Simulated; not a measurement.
# LaAs (rocksalt): a single-point run

Aim: a sound single-point run of LaAs (rocksalt). The structure is shown as the input types it.

Computed with an electronic-structure code (DFT r2SCAN, scalar-relativistic, plane waves, PAW, unless a step's input says otherwise).

1 further run of the same task is left out (set aside as unsound or not needed).

## (1) The system as given

Symmetry: Fm-3m, No. 225, cubic system. Conventional cell: a = 6.204 Å, b = 6.204 Å, c = 6.204 Å, α = 90.00°, β = 90.00°, γ = 90.00°. La (site symmetry m-3m) has 6 As at 3.10 Å as nearest neighbours. Around As (site symmetry m-3m) lie 6 La at 3.10 Å.

Coordinates:

```
La As
1.0
     0.00000    3.10198    3.10198
     3.10198    0.00000    3.10198
     3.10198    3.10198    0.00000
La As
1 1
Direct
  0.50000 0.50000 0.50000
  0.00000 0.00000 0.00000
```

## (2) The run

Input file input.yaml:

```yaml
crystal:
  lattice:
    - [0.0, 3.1019802791, 3.1019802791]
    - [3.1019802791, 0.0, 3.1019802791]
    - [3.1019802791, 3.1019802791, 0.0]
  atoms:
    - { symbol: La, position: [0.5, 0.5, 0.5] }
    - { symbol: As, position: [0.0, 0.0, 0.0] }
basis:
  ecutwfc: 500
  ecutrho_ratio: 2
kpoints:
  mp_grid: { grid: [10, 10, 10] }
hamiltonian:
  xc: r2scan
scf:
  occupations: { method: gaussian, width: 0.05 }
  max_iter: 50
output:
  forces: true
  stress: true
```

Command:

```
$ dft run input.yaml --threads 2 --pin off --max-ram 3072MiB --backend cpu --events-out ev --progress --plain --runs-dir out
```

What happens when this is run?

The run converged and reported no error, with warnings (cutoff below recommended). Its log warns: «basis.ecutrho_ratio = 2 (ecutrho = 1000 eV) is below the records' recommended 2000 eV»

In the input, basis.ecutrho_ratio is 2. What could go wrong: density grid too coarse. It still converged here, which does not make the setting sound.

To check: set basis.ecutrho_ratio to 4.

Time and hardware: of two timed runs behind this (inputs of 2 atoms), the shorter took 1.2 s of wall time and the longer 1.6 s, on 2 threads of AMD EPYC 9R45 (Zen 5). Among them: r2SCAN single point, 1.2 s. The hosts were shared, and the program was a development build.
